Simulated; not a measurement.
# AlH3: from a guess to a relaxed structure, part 2 of 2

Aim: relax a trial structure of AlH3 and see where it ends.

DFT PBE, scalar-relativistic, plane waves, PAW. The steps go on from the part before.

### 4 Full relaxation

The end of the coarse run is made exact in the group found at a tolerance of 0.06 Å and reduced to its primitive cell.

input.yaml

```yaml
crystal:
  lattice:
    - [-3.4276432261, 3.4276432261, 1.6905623672]
    - [3.4276432261, -3.4276432261, 1.6905623672]
    - [3.4276432261, 3.4276432261, -1.6905623672]
  atoms:
    - { symbol: Al, position: [0.0, 0.0, 0.0] }
    - { symbol: Al, position: [0.75, 0.25, 0.5] }
    - { symbol: H, position: [0.5, 0.5, 0.0] }
    - { symbol: H, position: [0.875, 0.625, 0.75] }
    - { symbol: H, position: [0.875, 0.125, 0.25] }
    - { symbol: H, position: [0.875, 0.125, 0.75] }
    - { symbol: H, position: [0.375, 0.125, 0.25] }
    - { symbol: H, position: [0.25, 0.75, 0.5] }
basis:
  ecutwfc: 420
kpoints:
  mp_grid: { grid: [10, 10, 10] }
hamiltonian:
  xc: pbe
scf:
  occupations: { method: gaussian, width: 0.02 }
output:
  forces: true
  stress: true
  eigenvalues: true
  write_density: true
  write_potential: true
  elf: true
  volumetric_format: npy
relax:
  adjacent_minimum: "off"
  f_tol: 0.01
  max_steps: 80
  cell: { stress_tol: 0.05 }
```

The run is started by

```
dft run input.yaml --threads 1 --pin off --max-ram 2048MiB --backend cpu --events-out ev --progress --plain --runs-dir out
```

Standard output:

```text
Warning: RAYON_NUM_THREADS=1 ignored (pool sized by the plan → 1); use --threads N
Engine: dft, aarch64-unknown-linux-gnu
Pseudopotentials: kind: paw
Pseudopotential: Al, paw, valence charge 3, recommended cutoff 420 eV (normal), Al.paw
Pseudopotential: H, paw, valence charge 1, recommended cutoff 420 eV (normal), H.paw
Functional definition: PBE
  parameter kappa = 0.804
  parameter beta = 0.06672455060314922
  exchange = pbe_x(kappa = kappa, mu = beta*pi^2/3)
  correlation = pbe_c(beta = beta)
Crystal: 8 atoms, lattice volume = 79.448 Å³
Basis set: ecut = 420 eV, 1569 PW (Γ), exchange–correlation on 72×72×72 points (8 copies of the dense FFT grid, shifted against one another)
Bands: 14, of which v1, the nominal top of the filled ones, is band 6 counted from 1 (5 counted from 0)
Symmetry: 16 space group operations
Space group: I41/amd (ITA 141), of the structure as read, at distance tolerance 4.3e-5 Å
k-points: 102 of 1000
Non-local potential: Al, projectors of the file, l = 0: 2, l = 1: 2, l = 2: 1
Non-local potential: H, projectors of the file, l = 0: 2, l = 1: 1
PAW form: soft (Blöchl's): semilocal exchange-correlation on the pseudo side does not see the compensation charge
PAW one-centre angular grid: Al, 110 points (default); XC on 64 Gauss nodes
PAW one-centre angular grid: H, 110 points (default); XC on 64 Gauss nodes
Initial density: superposition of atomic densities (neutral atoms: chi_scale 0, normalization atom), corrected by the library's trained network
Initial wavefunctions: pseudopotential atomic-orbital guess
Functional: x = pbe(κ = 0.804, μ = 0.2195149727645171), c = pbe(β = 0.06672455060314922)
SCF iter   1: F=—  HF=-1169.188631 eV  |F-HF|=—  |Δ(HF+E_count)|=         —  Δρ=4.34e-3  dr2=1.60e-2  ethr=1.77e-3  ⟨swp⟩=6.3  Hψ=10090  notcnv=0  defer=2
preconditioner: auto → none  [insulator: Δε(μ)=1.351 eV  Ē_g=10.612 eV  σ=0.020 eV  W_gap=1.00  n_scr=8 (ndim 8)  ℏωp=14.4 eV  f_vac=0.000  D(μ)=0.00/eV (n_scr^D=0)  ε∞_Penn≈2.8]
SCF iter   2: F=—  HF=-1169.187357 eV  |F-HF|=—  |Δ(HF+E_count)|=   1.27e-3  Δρ=1.69e-3  dr2=2.24e-3  ethr=1.33e-4  ⟨swp⟩=2.8  Hψ=3202  notcnv=0  defer=250
SCF iter   3: F=—  HF=-1169.188368 eV  |F-HF|=—  |Δ(HF+E_count)|=   1.01e-3  Δρ=2.87e-4  dr2=5.37e-5  ethr=1.87e-5  ⟨swp⟩=2.8  Hψ=2319  notcnv=0  defer=251
SCF iter   4: F=—  HF=-1169.188427 eV  |F-HF|=—  |Δ(HF+E_count)|=   5.84e-5  Δρ=5.39e-5  dr2=1.71e-6  ethr=4.47e-7  ⟨swp⟩=2.1  Hψ=1738  notcnv=0  defer=251
iter 5 did not close the SCF: its close was put off for the readings that it lacked (scf_convergence_deferred on its scf_iter line)
SCF iter   5: F=-1169.188431 eV  HF=-1169.188431 eV  |F-HF|=4.16e-8  |Δ(HF+E_count)|=   4.28e-6  Δρ=5.21e-6  dr2=1.34e-8  ethr=1.42e-8  ⟨swp⟩=2.0  Hψ=1787  notcnv=0  defer=251
SCF iter   6: F=-1169.188431 eV  HF=-1169.188431 eV  |F-HF|=2.52e-10  |Δ(HF+E_count)|=   4.82e-8  Δρ=4.81e-7  dr2=1.35e-10  ethr=1.11e-10  ⟨swp⟩=9.7  Hψ=8754  notcnv=0
SCF 1 converged in 6 iterations: F = -1169.188431 eV  dr2 = 1.35e-10
relax step   1: F+E_penalty+E_count = -1169.18843091 eV  Δ(F+E_penalty+E_count) = +0.000e0 eV  max|allowed force component| = 2.820e-17 eV/Å  Δτ_max = 0.0000 Å  P = +0.035 GPa  Ω = 79.448 Å³  (6 SCF iters, dr2 threshold 1.00e-7 eV, accepted)
Initial density: handed on by an earlier stage of this run
Initial wavefunctions: pseudopotential atomic-orbital guess (no wavefunctions were taken with the density)
iter 1 solved again at ethr=6.27e-8 eV; its pass at ethr=3.10e-3 eV (dr2=7.52e-6 eV) is discarded
SCF iter   1: F=—  HF=-1169.188474 eV  |F-HF|=—  |Δ(HF+E_count)|=         —  Δρ=6.98e-7  dr2=2.18e-10  ethr=6.27e-8  ⟨swp⟩=3.0  Hψ=14153  notcnv=0
eigensolver tolerance schedule: the retry pair's looser diagonalisation over-reported the residual by 34488.18 of it (diagonalisation noise at 2.31 of the residual, at the tolerance the schedule requests for it); recorded, not acted on — ethr = c·dr2/N_el stays at c = 1.0e-1
preconditioner: auto → none  [insulator: Δε(μ)=1.293 eV  Ē_g=10.599 eV  σ=0.020 eV  W_gap=1.00  n_scr=8 (ndim 8)  ℏωp=14.4 eV  f_vac=0.000  D(μ)=0.00/eV (n_scr^D=0)  ε∞_Penn≈2.9]
SCF iter   2: F=—  HF=-1169.188431 eV  |F-HF|=—  |Δ(HF+E_count)|=   4.30e-5  Δρ=5.85e-7  dr2=2.52e-10  ethr=1.82e-12  ⟨swp⟩=3.0  Hψ=2649  notcnv=0
SCF iter   3: F=—  HF=-1169.188431 eV  |F-HF|=—  |Δ(HF+E_count)|=  7.28e-12  Δρ=3.80e-7  dr2=1.06e-10  ethr=1.82e-12  ⟨swp⟩=1.0  Hψ=1428  notcnv=0
SCF iter   4: F=-1169.188431 eV  HF=-1169.188431 eV  |F-HF|=6.82e-13  |Δ(HF+E_count)|=  4.34e-11  Δρ=5.46e-8  dr2=2.36e-12  ethr=1.00e-12  ⟨swp⟩=5.7  Hψ=4428  notcnv=0
SCF 2 converged in 4 iterations: F = -1169.188431 eV  dr2 = 2.36e-12
relax step   2: F+E_penalty+E_count = -1169.18843091 eV  Δ(F+E_penalty+E_count) = -4.252e-11 eV  max|allowed force component| = 2.254e-17 eV/Å  Δτ_max = 0.0000 Å  P = +0.035 GPa  Ω = 79.448 Å³  stress off target by 3.77e-2 GPa  SCF on the basis re-selected at this cell (its energy is not comparable with the rows above)  (4 SCF iters)
basis re-selected at this cell: Δ(F+E_penalty+E_count) = -4.252e-11 eV, ΔP = -0.000 GPa vs the last step (what re-selecting the basis moved, of the pressure what is left beyond the Pulay correction that the steps carried, after the strain that the cell walked since its last selection, with what the two solves' SCF thresholds leave and, on support functions, any second-order correction that the steps lacked; it is no measure of the basis error at this ecutwfc). This SCF's stress stands 3.77e-2 GPa from its target on what of the cell is left free (relax.cell.stress_tol is 5.00e-2 GPa) and its largest allowed force component is 2.25e-17 eV/Å (relax.f_tol is 1.00e-2 eV/Å): within both
SCF converged after 4 iterations
Free energy (F): -1169.188431 eV
Harris-Foulkes:  -1169.188431 eV  (|F-HF|=6.82e-13)
Internal energy: -1169.188431 eV  (E = F + TS)
E sigma→0 (E₀):  -1169.188431 eV
Fermi energy:    2.224106 eV
--- Per-component energies (eV) ---
  E_band       = -33.822032
  E_kinetic    = 131.231457
  E_local      = -120.270760  (includes V_loc(G=0)·N_el)
  E_nonlocal   = 28.347094
  E_hartree    = 32.936358
  E_xc         = -133.710643
  E_vxc        = -127.882956  (∫ρ·V_xc dr)
  E_paw        = -937.672614  (= ΣΔE_a)
  E_vpaw       = -11.111626  (= ΣTr[D̂ρ^β])
  E_aug_tail   = -0.007954  (compensation charges beyond the density's cutoff)
  E_ewald      = -170.041369
  E_smearing   = -0.000000  (= −TS)
  E_closure    = 0.000000  (closes the sum)
  Σ components = -1169.188431   (vs F -1169.188431, Δ=0.00e0)
--- Forces (eV/Å), atoms counted from 1 ---
  atom   1  Al    -0.00000000    -0.00000000     0.00000000
  atom   2  Al     0.00000000     0.00000000    -0.00000000
  atom   3  H     -0.00000000     0.00000000     0.00000000
  atom   4  H     -0.00000000    -0.00000000    -0.00000000
  atom   5  H     -0.00000000    -0.00000000     0.00000000
  atom   6  H      0.00000000    -0.00000000    -0.00000000
  atom   7  H      0.00000000    -0.00000000    -0.00000000
  atom   8  H      0.00000000     0.00000000    -0.00000000
  max |Σ_I F_I| component: 1.40e-17 eV/Å
--- Stress (GPa, compression-positive) ---
        0.037718       0.000000       0.000000
        0.000000       0.037718       0.000000
        0.000000       0.000000       0.030322
  P = ⅓ Tr σ = 0.0353 GPa (0.353 kbar)
--- Band table (eV; the first three rows and the last of 102) ---
  k-point 0: bands = ["-7.8566", "-4.0486", "-2.8129", "-2.8129", "0.1045", "1.3073", "4.9615", "6.0594", "6.0594", "6.7576", "7.6686", "8.5488", "11.0412", "11.0412"]
  k-point 1: bands = ["-7.8053", "-4.3534", "-2.7659", "-2.5256", "-0.0219", "1.2175", "5.0980", "6.0358", "6.2223", "6.7506", "7.6360", "8.5510", "11.1289", "11.1789"]
  k-point 2: bands = ["-7.6522", "-4.9263", "-2.6262", "-1.9976", "-0.3528", "0.9643", "5.4477", "5.9803", "6.6187", "6.7972", "7.5547", "8.6224", "11.3377", "11.5683"]
  k-point 101: bands = ["-6.1804", "-6.1804", "-3.5091", "-3.5091", "0.9717", "0.9717", "7.4024", "7.4024", "7.9876", "7.9876", "9.0057", "9.0057", "9.9496", "9.9496"]
--- Relaxed structure (1 steps of the walk, 1 accepted, 1 SCFs on fresh bases) ---
  F+E_penalty+E_count = -1169.18843091 eV   max|allowed force component| = 2.254e-17 eV/Å   (the final SCF, on the basis selected at the relaxed cell)
  cell:  # Å, volume = 79.4479 Å³
    - [-3.4276432261, 3.4276432261, 1.6905623672]
    - [3.4276432261, -3.4276432261, 1.6905623672]
    - [3.4276432261, 3.4276432261, -1.6905623672]
  atoms:
    - { symbol: Al, position: [0.0, 0.0, 0.0] }
    - { symbol: Al, position: [0.75, 0.24999999999999997, 0.4999999999999999] }
    - { symbol: H, position: [0.5, 0.5, 0.0] }
    - { symbol: H, position: [0.875, 0.625, 0.75] }
    - { symbol: H, position: [0.875, 0.125, 0.24999999999999994] }
    - { symbol: H, position: [0.875, 0.125, 0.75] }
    - { symbol: H, position: [0.375, 0.12499999999999999, 0.24999999999999994] }
    - { symbol: H, position: [0.24999999999999997, 0.75, 0.4999999999999999] }
```

Wall time 12 s (1 thread of Arm Neoverse V2, shared host); peak memory 0.41 GiB.

Relaxation path:

```csv
step,E - E(step 1) (eV/cell),largest force component (eV/Å),pressure (GPa),volume (Å³)
1,0.0000,0.0000,0.04,79.45
2,0.0000,0.0000,0.04,79.45
```

Step 1 is the start. Step 2 repeats the geometry before it on a plane-wave basis chosen anew for that cell, so its energy need not be comparable with the rows above.

Lengths and angles in the start's conventional setting:

|  | before | after | change |
| --- | --- | --- | --- |
| a (Å) | 6.855 | 6.855 | 0.0 % |
| b (Å) | 6.855 | 6.855 | 0.0 % |
| c (Å) | 3.381 | 3.381 | 0.0 % |
| volume (Å³/atom) | 9.93 | 9.93 | 0.0 % |
| shortest distance (Å) | 1.691 | 1.691 | 0.0 % |
| space group (0.01 Å) | I4_1/amd | I4_1/amd | same |

The run keeps the 16 symmetry operations of the start, so it could not have lowered the symmetry.

Axes a, b and c in the maps are those of this run's conventional cell (a, b, c = 6.855, 6.855, 3.381 Å).

Density in a lattice plane of the grid's cell (edges 6.86 and 3.38 Å, at 0.000 of the third edge), which holds Al and H.

Ten even steps from ' ' (0.03 e/Å³) to '@' (2.13 e/Å³):
```
      ..::==##==::..          ..::==##==::..    
      ....--++--::..          ..::--++--....    
::....    ........              ........    ....
==--..                                      ..--
@@++..                ......                ..++
==--..              ..::--::..              ..--
::..                ..==##==..                ..
                    ..==##==..                  
                    ..::--::..                  
      ....::::::..  ..........  ..::::::....    
```
Columns run along the first of these edges and rows up along the second, over one cell in 24 and 10 even steps from the bottom left corner. Atoms in the plane (fractional): Al at (0.00, 0.00), Al at (0.50, 0.75), H at (0.00, 0.50), H at (0.75, 0.88), H at (0.25, 0.88), H at (0.50, 0.25).

ELF in the same plane.

Values, 6 rows by 12 columns:
```
0.16 0.33 0.95 1.00 0.98 0.30 0.04 0.30 0.98 1.00 0.95 0.33
0.99 0.67 0.40 0.95 0.82 0.08 0.04 0.08 0.82 0.95 0.40 0.67
1.00 0.97 0.14 0.08 0.13 0.54 0.91 0.54 0.13 0.08 0.14 0.97
0.99 0.86 0.12 0.02 0.17 0.97 1.00 0.97 0.17 0.02 0.12 0.87
0.16 0.15 0.35 0.53 0.15 0.90 1.00 0.90 0.14 0.53 0.35 0.15
0.15 0.19 0.97 1.00 0.79 0.45 0.91 0.45 0.79 1.00 0.97 0.19
```
Columns run along the first of these edges and rows up along the second, over one cell in 12 and 6 even steps from the bottom left corner. Atoms in the plane (fractional): Al at (0.00, 0.00), Al at (0.50, 0.75), H at (0.00, 0.50), H at (0.75, 0.88), H at (0.25, 0.88), H at (0.50, 0.25).

Both are smooth fields of the valence electrons: close to the nuclei they are not physical.

Outside the cores ELF peaks at 1.00 at H.

### 5 Variant: pseudopotentials.kind nc, lower_state_search off, ecutwfc left out

input.yaml, as its differences from that of step 4:

```diff
@@ -14,4 +14,2 @@
     - { symbol: H, position: [0.25, 0.75, 0.5] }
-basis:
-  ecutwfc: 420
 kpoints:
@@ -20,12 +18,10 @@
   xc: pbe
+  pseudopotentials: { kind: nc }
 scf:
   occupations: { method: gaussian, width: 0.02 }
+  lower_state_search: "off"
 output:
   forces: true
+  eigenvalues: true
   stress: true
-  eigenvalues: true
-  write_density: true
-  write_potential: true
-  elf: true
-  volumetric_format: npy
 relax:
```

The run is started by

```
dft run input.yaml --threads 1 --pin off --max-ram 2048MiB --backend cpu --events-out ev --progress --plain --runs-dir out
```

Standard output:

```text
Warning: RAYON_NUM_THREADS=1 ignored (pool sized by the plan → 1); use --threads N
[... 1 set-up line as earlier in the session ...]
Pseudopotentials: kind: nc
Pseudopotential: Al, nc, valence charge 3, recommended cutoff 544.227725 eV (normal), Al.nc.paw
Pseudopotential: H, nc, valence charge 1, recommended cutoff 979.609905 eV (normal), H.nc.paw
[... 5 set-up lines as earlier in the session ...]
Crystal: 8 atoms, lattice volume = 79.448 Å³
Basis set: ecut = 979.609905 eV, 5497 PW (Γ), exchange–correlation on 108×108×108 points (8 copies of the dense FFT grid, shifted against one another)
Bands: 14, of which v1, the nominal top of the filled ones, is band 6 counted from 1 (5 counted from 0)
[... 2 set-up lines as earlier in the session ...]
k-points: 102 of 1000
Non-local potential: Al, projectors of the file, l = 0: 2, l = 1: 2, l = 2: 2
[... 1 set-up line as earlier in the session ...]
Initial density: superposition of atomic densities (chi_scale 0.1, normalization cell, long waves kept (reshape's long-wave potential 0.00 eV rms))
[... 2 set-up lines as earlier in the session ...]
SCF iter   1: F=—  HF=-430.314484 eV  |F-HF|=—  |Δ(HF+E_count)|=         —  Δρ=8.69e-2  dr2=4.96e0  ethr=3.10e-3  ⟨swp⟩=6.5  Hψ=10223  notcnv=0
preconditioner: auto → none  [insulator: Δε(μ)=2.252 eV  Ē_g=11.095 eV  σ=0.020 eV  W_gap=1.00  n_scr=8 (ndim 8)  ℏωp=14.4 eV  f_vac=0.000  D(μ)=0.00/eV (n_scr^D=0)  ε∞_Penn≈2.7]
SCF iter   2: F=—  HF=-428.877444 eV  |F-HF|=—  |Δ(HF+E_count)|=    1.44e0  Δρ=2.93e-2  dr2=6.16e-1  ethr=3.10e-3  ⟨swp⟩=2.7  Hψ=3582  notcnv=0  defer=248
SCF iter   3: F=—  HF=-428.724117 eV  |F-HF|=—  |Δ(HF+E_count)|=   1.53e-1  Δρ=2.47e-3  dr2=3.51e-3  ethr=3.10e-3  ⟨swp⟩=2.4  Hψ=2318  notcnv=0  defer=248
SCF iter   4: F=—  HF=-428.727280 eV  |F-HF|=—  |Δ(HF+E_count)|=   3.16e-3  Δρ=1.38e-4  dr2=1.61e-5  ethr=2.93e-5  ⟨swp⟩=2.1  Hψ=2457  notcnv=0  defer=248
SCF iter   5: F=—  HF=-428.727270 eV  |F-HF|=—  |Δ(HF+E_count)|=   1.03e-5  Δρ=2.94e-5  dr2=4.57e-7  ethr=1.34e-7  ⟨swp⟩=2.6  Hψ=2037  notcnv=0  defer=248
SCF iter   6: F=-428.727270 eV  HF=-428.727270 eV  |F-HF|=4.06e-9  |Δ(HF+E_count)|=   7.08e-7  Δρ=5.58e-6  dr2=2.42e-8  ethr=8.33e-10  ⟨swp⟩=11.5  Hψ=9445  notcnv=0
SCF 1 converged in 6 iterations: F = -428.727270 eV  dr2 = 2.42e-8
relax step   1: F+E_penalty+E_count = -428.72727028 eV  Δ(F+E_penalty+E_count) = +0.000e0 eV  max|allowed force component| = 4.437e-17 eV/Å  Δτ_max = 0.0000 Å  P = +0.041 GPa  Ω = 79.448 Å³  (6 SCF iters, dr2 threshold 1.00e-7 eV, accepted)
[... 2 set-up lines as earlier in the session ...]
iter 1 solved again at ethr=1.12e-7 eV; its pass at ethr=3.10e-3 eV (dr2=1.34e-5 eV) is discarded
SCF iter   1: F=—  HF=-428.727282 eV  |F-HF|=—  |Δ(HF+E_count)|=         —  Δρ=5.43e-6  dr2=2.30e-8  ethr=1.12e-7  ⟨swp⟩=3.2  Hψ=14833  notcnv=0
preconditioner: auto → none  [insulator: Δε(μ)=1.283 eV  Ē_g=10.604 eV  σ=0.020 eV  W_gap=1.00  n_scr=8 (ndim 8)  ℏωp=14.4 eV  f_vac=0.000  D(μ)=0.00/eV (n_scr^D=0)  ε∞_Penn≈2.9]
SCF iter   2: F=—  HF=-428.727270 eV  |F-HF|=—  |Δ(HF+E_count)|=   1.15e-5  Δρ=1.96e-6  dr2=2.49e-9  ethr=1.92e-10  ⟨swp⟩=2.4  Hψ=2122  notcnv=0
SCF iter   3: F=—  HF=-428.727270 eV  |F-HF|=—  |Δ(HF+E_count)|=   5.79e-9  Δρ=5.74e-7  dr2=1.99e-10  ethr=2.08e-11  ⟨swp⟩=2.0  Hψ=2039  notcnv=0
SCF iter   4: F=-428.727270 eV  HF=-428.727270 eV  |F-HF|=1.99e-12  |Δ(HF+E_count)|=  8.21e-10  Δρ=5.20e-8  dr2=2.09e-12  ethr=1.00e-12  ⟨swp⟩=5.2  Hψ=4273  notcnv=0
SCF 2 converged in 4 iterations: F = -428.727270 eV  dr2 = 2.09e-12
relax step   2: F+E_penalty+E_count = -428.72727029 eV  Δ(F+E_penalty+E_count) = -8.396e-9 eV  max|allowed force component| = 4.437e-17 eV/Å  Δτ_max = 0.0000 Å  P = +0.041 GPa  Ω = 79.448 Å³  stress off target by 4.79e-2 GPa  SCF on the basis re-selected at this cell (its energy is not comparable with the rows above)  (4 SCF iters)
basis re-selected at this cell: Δ(F+E_penalty+E_count) = -8.396e-9 eV, ΔP = -0.000 GPa vs the last step (what re-selecting the basis moved, of the pressure what is left beyond the Pulay correction that the steps carried, after the strain that the cell walked since its last selection, with what the two solves' SCF thresholds leave and, on support functions, any second-order correction that the steps lacked; it is no measure of the basis error at this ecutwfc). This SCF's stress stands 4.79e-2 GPa from its target on what of the cell is left free (relax.cell.stress_tol is 5.00e-2 GPa) and its largest allowed force component is 4.44e-17 eV/Å (relax.f_tol is 1.00e-2 eV/Å): within both
SCF converged after 4 iterations
Free energy (F): -428.727270 eV
Harris-Foulkes:  -428.727270 eV  (|F-HF|=1.99e-12)
Internal energy: -428.727270 eV  (E = F + TS)
E sigma→0 (E₀):  -428.727270 eV
Fermi energy:    2.213593 eV
--- Per-component energies (eV) ---
  E_band       = -33.949937
  E_kinetic    = 142.469823
  E_local      = -113.277113  (includes V_loc(G=0)·N_el)
  E_nonlocal   = 4.939917
  E_hartree    = 33.034145
  E_xc         = -325.852673
  E_vxc        = -134.150846  (∫ρ·V_xc dr)
  E_ewald      = -170.041369
  E_smearing   = -0.000000  (= −TS)
  E_closure    = 0.000000  (closes the sum)
  Σ components = -428.727270   (vs F -428.727270, Δ=0.00e0)
--- Forces (eV/Å), atoms counted from 1 ---
  atom   1  Al    -0.00000000     0.00000000     0.00000000
  atom   2  Al     0.00000000    -0.00000000    -0.00000000
  atom   3  H     -0.00000000     0.00000000     0.00000000
  atom   4  H     -0.00000000    -0.00000000    -0.00000000
  atom   5  H     -0.00000000    -0.00000000     0.00000000
  atom   6  H      0.00000000    -0.00000000     0.00000000
  atom   7  H      0.00000000    -0.00000000    -0.00000000
  atom   8  H      0.00000000     0.00000000    -0.00000000
  max |Σ_I F_I| component: 3.36e-17 eV/Å
--- Stress (GPa, compression-positive) ---
        0.037590       0.000000       0.000000
        0.000000       0.037590      -0.000000
        0.000000       0.000000       0.047931
  P = ⅓ Tr σ = 0.0410 GPa (0.410 kbar)
--- Band table (eV; the first three rows and the last of 102) ---
  k-point 0: bands = ["-7.8699", "-4.0591", "-2.8250", "-2.8250", "0.0985", "1.3042", "4.9563", "6.0442", "6.0442", "6.7508", "7.6601", "8.5423", "11.0416", "11.0416"]
  k-point 1: bands = ["-7.8186", "-4.3645", "-2.7780", "-2.5371", "-0.0284", "1.2140", "5.0928", "6.0210", "6.2079", "6.7435", "7.6273", "8.5444", "11.1295", "11.1796"]
  k-point 2: bands = ["-7.6654", "-4.9380", "-2.6382", "-2.0082", "-0.3603", "0.9600", "5.4426", "5.9665", "6.6063", "6.7897", "7.5461", "8.6155", "11.3392", "11.5703"]
  k-point 101: bands = ["-6.1928", "-6.1928", "-3.5213", "-3.5213", "0.9677", "0.9677", "7.3863", "7.3863", "7.9810", "7.9810", "8.9984", "8.9984", "9.9462", "9.9462"]
--- Relaxed structure (1 steps of the walk, 1 accepted, 1 SCFs on fresh bases) ---
  F+E_penalty+E_count = -428.72727029 eV   max|allowed force component| = 4.437e-17 eV/Å   (the final SCF, on the basis selected at the relaxed cell)
  cell:  # Å, volume = 79.4479 Å³
    - [-3.4276432261, 3.4276432261, 1.6905623672]
    - [3.4276432261, -3.4276432261, 1.6905623672]
    - [3.4276432261, 3.4276432261, -1.6905623672]
  atoms:
    - { symbol: Al, position: [0.0, 0.0, 0.0] }
    - { symbol: Al, position: [0.75, 0.24999999999999997, 0.4999999999999999] }
    - { symbol: H, position: [0.5, 0.5, 0.0] }
    - { symbol: H, position: [0.875, 0.625, 0.75] }
    - { symbol: H, position: [0.875, 0.125, 0.24999999999999994] }
    - { symbol: H, position: [0.875, 0.125, 0.75] }
    - { symbol: H, position: [0.375, 0.12499999999999999, 0.24999999999999994] }
    - { symbol: H, position: [0.24999999999999997, 0.75, 0.4999999999999999] }
```

It took 39 s on 1 thread of Arm Neoverse V2, shared host; peak memory 0.6 GiB.

```tsv
run	ending	energy change	pressure (GPa)	gap (eV)	force (eV/Å)	cycles	time
step 4	converged	-	0.0	1.29	0.00	-	12 s
variant	converged	not comparable	0.0	1.28	0.00	-	39 s
```

Total energies don't compare across a change of potentials.

### 6 Summary of results

What follows sums up all 2 parts. Changes of volume or cell count from the first structure of part 1.

| quantity | value |
| --- | --- |
| symmetry at the end (tolerance 0.02 Å) | space group I4_1/amd (No. 141) |
| conventional cell | a = 6.855 Å, b = 6.855 Å, c = 3.381 Å, α = 90.00°, β = 90.00°, γ = 90.00° |
| volume | 9.93 Å³/atom |
| energy over the elements (uncorrected; H, N, O, F and Cl as molecules) | +0.13 eV/atom |
| gap on the mesh | 1.29 eV |

What this shows: The space group I4_1/amd (No. 141) is kept, and the volume per atom grows by 9.7 % from the first guess. The formation energy is positive, so the separate elements lie lower. No finished test with a distortion of lower symmetry is shown, so the end may be a saddle point.
